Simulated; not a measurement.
## How far is this MgZn₃O₄ from the hull?

Computed with DFT PBE, scalar-relativistic, plane waves, PAW. All cells share a 420 eV cutoff and Γ-centred k meshes spaced at most about 0.3 Å⁻¹ (2π included). No spin polarisation.

Energies over the elements count from the elements' standard structures at the same level (O₂ as a molecule), with no fitted energy shifts.

All energies are static (0 K, no zero-point motion).

The competitors are the elements and 18 reference phases of this chemical system (from databases or known types, among them Mg15Zn, Mg2Zn, Mg2Zn11, Mg2ZnO3, Mg3Zn, Mg3ZnO4, Mg5Zn, MgO), relaxed at the same level; some compounds that the Crystallography Open Database lists (Mg21Zn25, Mg4Zn7) aren't among them, so the margin is a lower bound.

The candidate was reached from: Mg and Zn ordered on rock salt sites.

```
CELL_PARAMETERS angstrom
3.05114 0.00000 0.00000
0.00000 3.05114 0.00000
0.00000 0.00000 8.61771
ATOMIC_POSITIONS crystal
Mg 0.00000 0.00000 0.00000
Zn 0.50000 0.50000 0.24981
Zn 0.00000 0.00000 0.50000
Zn 0.50000 0.50000 0.75019
O 0.00000 0.00000 0.24764
O 0.50000 0.50000 0.50000
O 0.00000 0.00000 0.75236
O 0.50000 0.50000 0.00000
```

Question: Into what would it decompose?

Answer: Its formation energy is -1.627 eV/atom. The lowest competing mixture at this composition is this:

```tsv
phase	space group	source	share of atoms	ΔE_f (eV/atom)
MgO	Fm-3m (No. 225)	Materials Project	0.2500	-2.685
ZnO	P6_3mc (No. 186)	Materials Project	0.7500	-1.424
```

The mixture lies at -1.739 eV/atom, and the candidate lies at least 112 meV/atom above it. The candidate matches no cell in the subsets of the Crystallography Open Database and the Materials Project at hand. Whether it is a true minimum wasn't tested by phonons.
